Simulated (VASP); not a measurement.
## Li2S (antifluorite): gaps by functional in VASP

```cif
data_structure
_symmetry_space_group_name_H-M 'P 1'
_symmetry_Int_Tables_number 1
_cell_length_a 4.0239
_cell_length_b 4.0239
_cell_length_c 4.0239
_cell_angle_alpha 60.000
_cell_angle_beta 60.000
_cell_angle_gamma 60.000
_cell_volume 46.07
loop_
_atom_site_label
_atom_site_type_symbol
_atom_site_fract_x
_atom_site_fract_y
_atom_site_fract_z
_atom_site_occupancy
S1 S 0.00000 0.00000 0.00000 1
Li1 Li 0.25000 0.25000 0.25000 1
Li2 Li 0.75000 0.75000 0.75000 1
```

All runs share this cell. Band v is the last that the valence electrons fill when counted band by band, and c is the next. A negative gap between them is a band overlap, as in a metal.

Rank these levels of theory by the band gap that they give, smallest first.
A. r²SCAN
B. PBEsol
C. LDA
D. PBE

C (3.17 eV), B (3.22 eV), D (3.39 eV), A (3.86 eV).

Time and hardware: 4 timed runs behind this (inputs of 3 atoms) took 22 to 88 s of wall time each, on one MPI rank of Intel Xeon Platinum 8488C. Of these: LDA single point, 22 s; r2SCAN single point, 88 s. This isn't a like-for-like benchmark. The hosts were shared, so the times are rough.
